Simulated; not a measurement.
**Equation of state of lithium, dhcp**

Method: DFT, LDA (PW92), plane waves (420 eV) with PAW, scalar-relativistic. The PAW files were generated under PBE, with cores re-solved for the functional.

The cell is scaled uniformly from the relaxed one, with fractional coordinates and shape fixed. Energies are extrapolated to zero smearing, pressures are those at the given smearing. Magnetic state: spin not included.

```json
{"V (Å³/atom)": "16.704", "E − E₀ (meV/atom)": "15.0", "P (GPa)": "2.37"}
{"V (Å³/atom)": "17.463", "E − E₀ (meV/atom)": "6.2", "P (GPa)": "1.43"}
{"V (Å³/atom)": "18.223", "E − E₀ (meV/atom)": "1.4", "P (GPa)": "0.65"}
{"V (Å³/atom)": "18.982", "E − E₀ (meV/atom)": "0.0", "P (GPa)": "0.00"}
{"V (Å³/atom)": "19.741", "E − E₀ (meV/atom)": "1.4", "P (GPa)": "-0.55"}
{"V (Å³/atom)": "20.500", "E − E₀ (meV/atom)": "5.3", "P (GPa)": "-1.01"}
{"V (Å³/atom)": "21.260", "E − E₀ (meV/atom)": "11.1", "P (GPa)": "-1.40"}
```

(1) Fit a third-order Birch-Murnaghan equation.

## Answers

(1) V₀ = 18.95 Å³/atom, B₀ = 15.0 GPa, B₀′ = 3.4.

Timing: 7 timed runs behind this (inputs of 4 atoms) took 0.88 to 1.2 s of wall time each (median 1 s), on 2 threads of Intel Xeon Platinum 8488C (Sapphire Rapids). The hosts were shared with other jobs. The program was a development build.
